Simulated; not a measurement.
These are results of an electronic-structure code, DFT PBE, scalar-relativistic, plane waves, PAW, not measurements. The screen uses 420 eV, coarse Γ-centred meshes (up to 0.6 Å⁻¹ on the start cell), Gaussian smearing of 0.2 eV, tolerances of 0.08 eV/Å and 0.8 GPa and 16 steps at most, with the symmetry of each start kept. No spin polarisation. Energies are free energies per atom, good to some tens of meV/atom, end volumes are rough, and groups of ends are read at 0.1 Å.

Two unrelaxed guesses for BaTe:

A.

```yaml
crystal:
  lattice:
    - [3.75913, 0.00000, 0.00000]
    - [0.00000, 3.75913, 0.00000]
    - [0.00000, 0.00000, 5.15314]
  atoms:
    - { symbol: Ba, position: [0.00000, 0.00000, 0.00000] }
    - { symbol: Te, position: [0.50000, 0.50000, 0.50000] }
```

B.

```yaml
crystal:
  lattice:
    - [3.11774, 0.00000, 0.00000]
    - [0.00000, 4.35277, 0.00000]
    - [-0.12445, 0.00000, 5.69974]
  atoms:
    - { symbol: Ba, position: [0.50000, 0.00000, 0.50000] }
    - { symbol: Te, position: [0.00000, 0.50000, 0.00000] }
```

Problem. Which is lower as given, and which after relaxing?

Solution. As given, A is lower by 0.56 eV/atom. Relaxed, both fall into the same structure. A goes from P4/mmm at 36.4 Å³/atom to Pm-3m at 38.1 Å³/atom and gains 0.50 eV/atom. B goes from P2/m at 38.7 Å³/atom to Pm-3m at 38.0 Å³/atom and gains 1.06 eV/atom. The closest pair in A goes from Ba–Te at 3.70 Å to Ba–Te at 3.67 Å. The closest pair in B goes from Ba–Ba and Te–Te at 3.12 Å to Ba–Te at 3.67 Å. At the end, in A: Ba is surrounded by 8 Te at 3.67 Å and 6 Ba at 4.24 Å; around Te lie 8 Ba at 3.67 Å and 6 Te at 4.24 Å. The lowest end among all the guesses of this search lies 0.17 eV/atom under the better of the two.

Spin–orbit coupling, which can matter for Te, is left out.

Cost: of two of the runs behind this (PBE cell relaxation; inputs of 2 atoms), the shorter took 13 s of wall time and the longer 50 s, on one thread of Intel Xeon Platinum 8259CL (Skylake/Cascade Lake). Launch command: `dft run input.yaml --threads 1 --pin off --max-ram 2560MiB --backend cpu --events-out ev --progress --plain --runs-dir out`. The hosts were shared with other jobs. The program was a development build.
